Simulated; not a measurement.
**A strain series on CaTiO3 (cubic perovskite): epitaxial in the xy plane**

CaTiO3 (cubic perovskite), relaxed with r2SCAN, then strained (epitaxial in the xy plane; changes of length per length, axes as in the cell below) with the atoms relaxed again within the symmetry that is left. It is cubic, Pm-3m (No. 221); conventional cell a = 3.852 Å, 11.43 Å³ an atom. Ca has 12 O at 2.72 Å; Ti has 6 O at 1.93 Å; O has 2 Ti at 1.93 Å and 4 Ca at 2.72 Å. These are computed values for a spin-unpolarised cell that may be hypothetical; none is a measurement.

```yaml
crystal:
  lattice:
    - [3.85202, 0.00000, 0.00000]
    - [0.00000, 3.85202, 0.00000]
    - [0.00000, 0.00000, 3.85202]
  atoms:
    - { symbol: Ca, position: [0.00000, 0.00000, 0.00000] }
    - { symbol: Ti, position: [0.50000, 0.50000, 0.50000] }
    - { symbol: O, position: [0.50000, 0.50000, 0.00000] }
    - { symbol: O, position: [0.50000, 0.00000, 0.50000] }
    - { symbol: O, position: [0.00000, 0.50000, 0.50000] }
```

Gaps are the least over each mesh (PBE 6×6×6, r2SCAN 6×6×6, HSE06 4×4×4 when unstrained) and the special points, which keep their unstrained names; stress is the change from the unstrained cell, compression positive.

```tsv
strain (%)	free normal strain (%)	gap, PBE (eV)	gap, r2SCAN (eV)	gap, HSE06 (eV)	edges, HSE06	in-plane stress, r2SCAN (GPa)	energy rise, r2SCAN (meV/atom)
-4.0	+2.59	1.872	2.284	3.388	R → Γ	+20.81	54.8
-3.0	+1.89	1.891	2.297	3.394	R → Γ	+14.75	29.8
-2.0	+1.22	1.907	2.309	3.397	R → Γ	+9.30	12.8
-1.5	+0.91	1.914	2.314	3.397	R → Γ	+6.78	7.1
-1.0	+0.60	1.921	2.318	3.397	R → Γ	+4.40	3.1
0.0	0.00	1.933	2.324	3.395	R → Γ	0.00	0.0
+1.0	-0.54	1.880	2.267	3.340	R → Γ	-3.98	2.9
+2.0	-1.05	1.836	2.218	3.295	R → Γ	-7.56	11.1
+4.0	-1.96	1.769	2.142	3.227	R → Γ	-13.68	42.1
```

**Question.** Estimate the row for a strain of +3.0 %.

**Answer.**
```tsv
strain (%)	free normal strain (%)	gap, PBE (eV)	gap, r2SCAN (eV)	gap, HSE06 (eV)	edges, HSE06	in-plane stress, r2SCAN (GPa)	energy rise, r2SCAN (meV/atom)
+3.0	-1.53	1.800	2.177	3.258	R → Γ	-10.78	24.4
```

Between zero and the nearest strains the slope of the HSE06 gap against strain is -0.002 eV per percent for negative and -0.054 for positive strain.

The meshes of the hybrids are coarse, so their gaps aren't converged to the digits shown.

Wall-clock times with 5 atoms in the input: PBE single point (10 runs), 1.3 to 2.1 s each on 2 threads; r2SCAN single point (10 runs), 3.3 to 5.9 s each on 2 threads; HSE06 single point (10 runs), 16 to 34 s each on 2 threads, plus one NVIDIA H100 GPU for 8 of the runs. They ran on 2 threads of AMD EPYC 7R13 (Zen 3), where recorded, plus one NVIDIA H100 GPU for 8 of the runs. The times give a sense of scale, and aren't a controlled comparison. Some hosts were shared, and the program was a development build.
